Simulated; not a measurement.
# Zn started in the second kind of void in spinel ZnAl2O4, 57 atoms, charge +2

Aim: let the atoms about the defect relax, then read the frontier levels by PBEsol and HSE06.

Program: an electronic-structure code, PAW, plane waves. These are calculated values, not measurements.

## (1) Starting point

57 atoms (9 Zn, 16 Al, 32 O); a = 8.091 Å, b = 8.091 Å, c = 8.091 Å, α = 90.00°, β = 90.00°, γ = 90.00°. All atoms were shaken off their sites by about 0.02 Å along each axis. Defect site 1: (0.500, 0.708, 0.292).

Plan of the steps: (2) PBEsol relaxation at the single k point (¼, ¼, ¼), on 8 threads of Intel Xeon Platinum 8488C; (3) HSE06 single point at the single k point (¼, ¼, ¼), on 8 threads of Intel Xeon Platinum 8488C.

## (2) Relaxation of the positions (PBEsol)

Input file in.yaml:

```yaml
crystal:
  lattice:
    - [8.090807, 0.000000, 0.000000]
    - [0.000000, 8.090807, 0.000000]
    - [0.000000, 0.000000, 8.090807]
  atoms:
    - { symbol: Zn, position: [0.873938, 0.377968, 0.374821] }
    - { symbol: Zn, position: [0.379975, 0.875819, 0.375211] }
    - { symbol: Zn, position: [0.371245, 0.375074, 0.874414] }
    - { symbol: Zn, position: [0.128754, 0.128274, 0.127490] }
    - { symbol: Zn, position: [0.878058, 0.873192, 0.877708] }
    - { symbol: Zn, position: [0.623763, 0.624832, 0.125974] }
    - { symbol: Zn, position: [0.623066, 0.125155, 0.623099] }
    - { symbol: Zn, position: [0.123312, 0.623448, 0.624943] }
    - { symbol: Zn, position: [0.498333, 0.709194, 0.291548] }
    - { symbol: Al, position: [0.497892, 0.999089, 0.000555] }
    - { symbol: Al, position: [0.751299, 0.249723, 0.001715] }
    - { symbol: Al, position: [0.748316, 0.003036, 0.252957] }
    - { symbol: Al, position: [0.999616, 0.499954, 0.998445] }
    - { symbol: Al, position: [0.254009, 0.754119, 0.000274] }
    - { symbol: Al, position: [0.001847, 0.000745, 0.500306] }
    - { symbol: Al, position: [0.504525, 0.495938, 0.501709] }
    - { symbol: Al, position: [0.250394, 0.250825, 0.505420] }
    - { symbol: Al, position: [0.249794, 0.498916, 0.252058] }
    - { symbol: Al, position: [0.499571, 0.256957, 0.250561] }
    - { symbol: Al, position: [0.748149, 0.752210, 0.503798] }
    - { symbol: Al, position: [0.250386, 0.999767, 0.749769] }
    - { symbol: Al, position: [0.750853, 0.502008, 0.744902] }
    - { symbol: Al, position: [0.001362, 0.747458, 0.250302] }
    - { symbol: Al, position: [0.998004, 0.248944, 0.751001] }
    - { symbol: Al, position: [0.494889, 0.751049, 0.744021] }
    - { symbol: O, position: [0.512575, 0.011105, 0.237336] }
    - { symbol: O, position: [0.738994, 0.236689, 0.237003] }
    - { symbol: O, position: [0.516104, 0.239749, 0.009409] }
    - { symbol: O, position: [0.734932, 0.016631, 0.015609] }
    - { symbol: O, position: [0.013254, 0.511076, 0.232941] }
    - { symbol: O, position: [0.241792, 0.732288, 0.234237] }
    - { symbol: O, position: [0.012877, 0.739223, 0.009604] }
    - { symbol: O, position: [0.236634, 0.510505, 0.015874] }
    - { symbol: O, position: [0.013072, 0.011067, 0.735268] }
    - { symbol: O, position: [0.234296, 0.234517, 0.736727] }
    - { symbol: O, position: [0.014901, 0.241804, 0.516975] }
    - { symbol: O, position: [0.238974, 0.013293, 0.515546] }
    - { symbol: O, position: [0.267922, 0.262029, 0.262754] }
    - { symbol: O, position: [0.487202, 0.491281, 0.265407] }
    - { symbol: O, position: [0.486971, 0.266534, 0.490989] }
    - { symbol: O, position: [0.262295, 0.490840, 0.484534] }
    - { symbol: O, position: [0.514915, 0.514586, 0.739994] }
    - { symbol: O, position: [0.739777, 0.731792, 0.739000] }
    - { symbol: O, position: [0.512240, 0.735445, 0.515540] }
    - { symbol: O, position: [0.739421, 0.514338, 0.512455] }
    - { symbol: O, position: [0.763689, 0.765633, 0.263483] }
    - { symbol: O, position: [0.988750, 0.988438, 0.260547] }
    - { symbol: O, position: [0.982841, 0.765591, 0.486426] }
    - { symbol: O, position: [0.767563, 0.986560, 0.484947] }
    - { symbol: O, position: [0.762751, 0.262701, 0.762331] }
    - { symbol: O, position: [0.986542, 0.486032, 0.766169] }
    - { symbol: O, position: [0.990343, 0.267684, 0.988184] }
    - { symbol: O, position: [0.768089, 0.486165, 0.986765] }
    - { symbol: O, position: [0.264682, 0.761731, 0.766176] }
    - { symbol: O, position: [0.478084, 0.984846, 0.768068] }
    - { symbol: O, position: [0.484047, 0.760664, 0.981968] }
    - { symbol: O, position: [0.260440, 0.981618, 0.986754] }
  symmetry: { detect: false }
kpoints:
  mp_grid: { grid: [1, 1, 1], shift: [0.25, 0.25, 0.25] }
hamiltonian:
  xc: pbesol
total_charge: 2
scf:
  occupations: { method: fermi_dirac, width: 0.01 }
relax:
  f_tol: 0.03
  max_steps: 80
  escape_saddle: false
  adjacent_minimum: "off"
output:
  forces: true
  eigenvalues: true
  populations: true
  charged_corrections: { epsilon: 8.5 }
```

Launch:

```sh
dft run in.yaml --threads 8 --pin off --max-ram 13300MiB --runs-dir r --events-out ev --progress --plain
```

Further steps of the session: HSE06 single point.

What does the calculation give? Wanted: for each run, top filled to lowest empty.

The runs gave:

| level | time | top filled to lowest empty (eV) |
| --- | --- | --- |
| PBEsol, relaxation | 48 s (8 CPU threads) | 4.60 |
| HSE06 | 97 s (8 CPU threads) | 6.58 |

```
     quantity                              value
   relaxation  11 recorded steps, 7.25 eV gained
largest shift                       1.34 Å (Zn6)
```

**In words.** The relaxation lowers the energy by 7.25 eV; the largest shift is 1.34 Å (Zn6). At the same k points, PBEsol gives a spacing 1.98 eV smaller than the 6.58 eV of HSE06. In a defect cell this spacing can involve defect levels, so it need not be the gap.
